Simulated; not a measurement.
**Calculated with an electronic-structure code: EuCl$_{2}$, settings compared**

Run with:

```bash
dft run input.yaml --threads 1 --pin off --max-ram 2560MiB --backend cpu --events-out ev --progress --plain --runs-dir out
```

The input file (plane waves):

```yaml
crystal:
  lattice:
    - [3.43628166, 3.43628166, 0.0]
    - [-3.43628166, 3.43628166, 0.0]
    - [0.0, 0.0, 6.87256333]
  atoms:
    - { symbol: Eu, position: [0.0, 0.0, 0.0], spin: 6.9 }
    - { symbol: Eu, position: [0.5, 0.5, 0.5], spin: 6.9 }
    - { symbol: Cl, position: [0.5, 0.0, 0.25] }
    - { symbol: Cl, position: [0.0, 0.5, 0.75] }
    - { symbol: Cl, position: [0.5, 0.0, 0.75] }
    - { symbol: Cl, position: [0.0, 0.5, 0.25] }
kpoints:
  mp_grid: { grid: [4, 4, 3], shift: [0, 0, 0] }
magnetization:
  spin_polarized: true
scf:
  occupations: { method: fermi_dirac, width: 0.0253 }
hamiltonian:
  pseudopotentials: { kind: paw }
  xc: r2scan
basis:
  ecutwfc: 500
output:
  forces: true
  stress: true
  eigenvalues: true
relax:
  max_steps: 40
  cell: {}
```

Origin of the cell: a known structure type with other elements, at an estimated volume, so it need not be a known compound.

Output of this run (shortened):

```
Pseudopotentials: kind: paw
Pseudopotential: Eu, paw, valence charge 17, recommended cutoff 500 eV (meta_gga), Eu.paw
Pseudopotential: Cl, paw, valence charge 7, recommended cutoff 500 eV (meta_gga), Cl.paw
Functional definition: r2SCAN
  exchange = r2scan_x(k0 = k0, k1 = k1, a1 = a1)
  correlation = r2scan_c
Crystal: 6 atoms, lattice volume = 162.303 Å³
Basis set: ecut = 500 eV, 4153 PW (Γ), exchange–correlation on 144×144×216 points (64 copies of the dense FFT grid, shifted against one another)
Bands: 46, of which v1, the nominal top of the filled ones, is band 31 counted from 1 (30 counted from 0)
Symmetry: 32 space group operations
Space group: Fm-3m (ITA 225), of the structure as read, at distance tolerance 5.5e-5 Å
[… 9 lines left out …]
Initial density: superposition of atomic densities (chi_scale 0.1, normalization cell)
Starting moments: Σ|m| = 13.8 μB on 2 of 6 sites
Functional: x = r2scan, c = r2scan; τ floored in thin density (d = 2e-4 eV/Å³)
SCF iter   1: F=—  HF=-21906.378853 eV  Δρ=5.24e-2  dr2=3.18e0  dr2_τ=1.57e-2  dr2_m=1.60e0  M=14.000 μB ∫|m|=14.178 μB
SCF iter   2: F=—  HF=-21907.382751 eV  Δρ=1.59e-2  dr2=1.54e0  dr2_τ=3.22e-2  dr2_m=5.76e-3  M=14.000 μB ∫|m|=14.197 μB  defer=58  κ⁻¹=1.0e0(r=1)
SCF iter   3: F=—  HF=-21908.697172 eV  Δρ=1.02e-2  dr2=7.39e-1  dr2_τ=6.00e-3  dr2_m=9.93e-4  M=14.000 μB ∫|m|=14.208 μB  defer=61  κ⁻¹=8.4e-2(r=2)
SCF iter   4: F=—  HF=-21910.499231 eV  Δρ=6.12e-3  dr2=2.01e-1  dr2_τ=1.02e-3  dr2_m=4.65e-3  M=14.000 μB ∫|m|=14.221 μB  defer=83  κ⁻¹=1.1e-2(r=3)
SCF iter   5: F=—  HF=-21910.851872 eV  Δρ=3.86e-3  dr2=1.26e-1  dr2_τ=6.17e-4  dr2_m=7.04e-4  M=14.000 μB ∫|m|=14.216 μB  defer=97  κ⁻¹=2.1e-3(r=4)
[… 6 lines left out …]
SCF iter  12: F=—  HF=-21910.972709 eV  Δρ=2.88e-5  dr2=2.60e-6  dr2_τ=5.29e-8  dr2_m=1.27e-7  M=14.000 μB ∫|m|=14.197 μB  defer=109  κ⁻¹=1.0e-5(r=8)
SCF iter  13: F=—  HF=-21910.972712 eV  Δρ=3.11e-5  dr2=1.72e-6  dr2_τ=1.64e-8  dr2_m=2.95e-7  M=14.000 μB ∫|m|=14.197 μB  defer=109  κ⁻¹=7.3e-7(r=8)
SCF iter  14: F=—  HF=-21910.972712 eV  Δρ=5.72e-6  dr2=8.37e-8  dr2_τ=2.23e-9  dr2_m=7.77e-9  M=14.000 μB ∫|m|=14.197 μB  defer=109  κ⁻¹=1.6e-6(r=8)
SCF iter  15: F=—  HF=-21910.972712 eV  Δρ=4.41e-6  dr2=2.58e-8  dr2_τ=3.86e-10  dr2_m=4.45e-9  M=14.000 μB ∫|m|=14.197 μB  defer=109  κ⁻¹=3.6e-7(r=8)
SCF iter  16: F=-21910.972712 eV  HF=-21910.972712 eV  Δρ=3.45e-6  dr2=1.89e-8  dr2_τ=6.81e-11  dr2_m=3.01e-9  M=14.000 μB ∫|m|=14.197 μB
relax step   1: F+E_penalty+E_count = -21910.972712 eV  Δ(F+E_penalty+E_count) = +0.000e0 eV  max|allowed force component| = 1.272e-17 eV/Å  Δτ_max = 0.0000 Å  P = +1.330 GPa  Ω = 162.303 Å³ […]
relax step   2: F+E_penalty+E_count = -21910.991209 eV  Δ(F+E_penalty+E_count) = -1.850e-2 eV  max|allowed force component| = 1.417e-17 eV/Å  Δτ_max = 0.0000 Å  P = -0.222 GPa  Ω = 168.463 Å³ […]
relax step   3: F+E_penalty+E_count = -21910.992139 eV  Δ(F+E_penalty+E_count) = -9.295e-4 eV  max|allowed force component| = 7.318e-18 eV/Å  Δτ_max = 0.0000 Å  P = -0.012 GPa  Ω = 167.553 Å³ […]
relax step   4: F+E_penalty+E_count = -21910.993875 eV  Δ(F+E_penalty+E_count) = -1.737e-3 eV  max|allowed force component| = 1.099e-17 eV/Å  Δτ_max = 0.0000 Å  P = -0.003 GPa  Ω = 167.553 Å³  stress off target by 3.53e-3 GPa […]
SCF 4 converged in 9 iterations: F = -21910.993875 eV  dr2 = 6.44e-12
basis re-selected at this cell: Δ(F+E_penalty+E_count) = -1.737e-3 eV, ΔP = +0.008 GPa vs the last step (what re-selecting the basis moved, of the pressure what is left beyond the Pulay corre […]
SCF converged after 9 iterations
Stability not checked: this state was not tested for a lower state beside it, because the mixer in use, unlike msr1, does not test its closes by its own steps (another_mixer; see scf.mixing.algorithm and scf.lower_state_search)
Magnetization: 14.0000 μB (38.0000 up, 24.0000 down)
Absolute magnetization: 14.2002 μB (∫|ρ↑−ρ↓|, with the PAW one-centre terms)
Spin contamination: 0.0207 ħ² per cell (⟨S²⟩ above its minimum at these occupations)
Per-site moments (μB) at R_I (Å): [(6.906133, 1.240657), (6.906133, 1.240657), (-0.018534, 1.240657), (-0.018534, 1.240657), (-0.018534, 1.240657), (-0.018534, 1.240657)]
Free energy (F): -21910.993875 eV
Harris-Foulkes:  -21910.993875 eV  (|F-HF|=1.46e-11)
Internal energy: -21910.993875 eV  (E = F + TS)
E sigma→0 (E₀):  -21910.993875 eV
Fermi energy:    8.697516 eV
--- Per-component energies (eV) ---
  E_band       = -180.568160
  E_kinetic    = 1339.879356
  E_local      = -5553.584070  (includes V_loc(G=0)·N_el)
  E_nonlocal   = 1081.887212
  E_hartree    = 2162.370115
  E_xc         = -756.752795
  E_vxc        = -986.888163  (∫ρ·V_xc dr)
  E_paw        = -15493.635059  (= ΣΔE_a)
  E_vpaw       = -440.610040  (= ΣTr[D̂ρ^β])
  E_aug_tail   = 0.000156  (compensation charges beyond the density's cutoff)
  E_vtau       = 54.007266  (kinetic-family band-sum trace: ∫τ·v_τ [+ j·A + Jᵃ·Aᵃ] dr)
  E_ewald      = -4691.174650
  E_core_change = 0.015860  (= ΣΔE_core)
  E_smearing   = -0.000000  (= −TS)
  Σ components = -21910.993875   (vs F -21910.993875, Δ=0.00e0)
--- Forces (eV/Å), atoms counted from 1 ---
  atom   1  Eu    -0.000000    -0.000000     0.000000
  atom   2  Eu     0.000000    -0.000000     0.000000
  atom   3  Cl     0.000000     0.000000     0.000000
  atom   4  Cl     0.000000     0.000000     0.000000
  atom   5  Cl    -0.000000    -0.000000    -0.000000
  atom   6  Cl    -0.000000    -0.000000    -0.000000
  max |Σ_I F_I| component: 1.73e-18 eV/Å
--- Stress (GPa, compression-positive) ---
       -0.003351       0.000000       0.000000
       -0.000000      -0.003351       0.000000
        0.000000       0.000000      -0.003534
  P = ⅓ Tr σ = -0.0034 GPa (-0.034 kbar)
--- Relaxed structure (3 steps of the walk, 3 accepted, 1 SCFs on fresh bases) ---
  F+E_penalty+E_count = -21910.993875 eV   max|allowed force component| = 1.099e-17 eV/Å   (the final SCF, on the basis selected at the relaxed cell)
  cell:  # Å, volume = 167.5529 Å³
    - [3.472866, 3.472866, 0.0]
    - [-3.472866, 3.472866, 0.0]
    - [0.0, 0.0, 6.946178]
  atoms:
    - { symbol: Eu, position: [0.0, 0.0, 0.0] }
    - { symbol: Eu, position: [0.500000, 0.500000, 0.500000] }
    - { symbol: Cl, position: [0.500000, 0.0, 0.250000] }
    - { symbol: Cl, position: [0.0, 0.500000, 0.75] }
    - { symbol: Cl, position: [0.500000, 0.0, 0.75] }
    - { symbol: Cl, position: [0.0, 0.500000, 0.250000] }
```

The same input was run again with these changes:

1. `scf.occupations.method` fermi_dirac → methfessel_paxton; `scf.occupations.width` 0.0253 → 0.15; `kpoints.mp_grid.grid` [4, 4, 3] → [3, 3, 2]
2. `scf.eigensolver.kind` default → davidson; `relax.f_tol` default → 0.1; `relax.max_displacement` default → 0.1; `kpoints.mp_grid.grid` [4, 4, 3] → [5, 5, 4]
3. `accuracy` default → medium; `scf.mixing.preconditioner` default → none

```tsv
run	end	SCF iterations	volume (Å³/atom)	max force component (eV/Å)	moment (μB)	ΔE(σ→0) (meV/atom)
base	converged	43	27.93	0.000	14.00	0
1	converged	46	27.95	0.000	14.00	1.59
2	converged	51	27.92	0.000	14.00	-0.06
3	converged	37	27.93	0.000	14.00	0.00
```

Energies are compared only where functional, datasets, charge and starting cell are the same.

Caveats of the base run: f shells without a U or exact exchange are poorly placed; no spin-orbit coupling, though heavy elements are present; one start, so the magnetic state may not be the lowest; the relaxation held the start's symmetry, so the end may be a saddle point.

The base run took 2.7 min on 1 thread of Arm Neoverse V1 (shared host), peak memory 0.84 GiB, from the program's own first density.
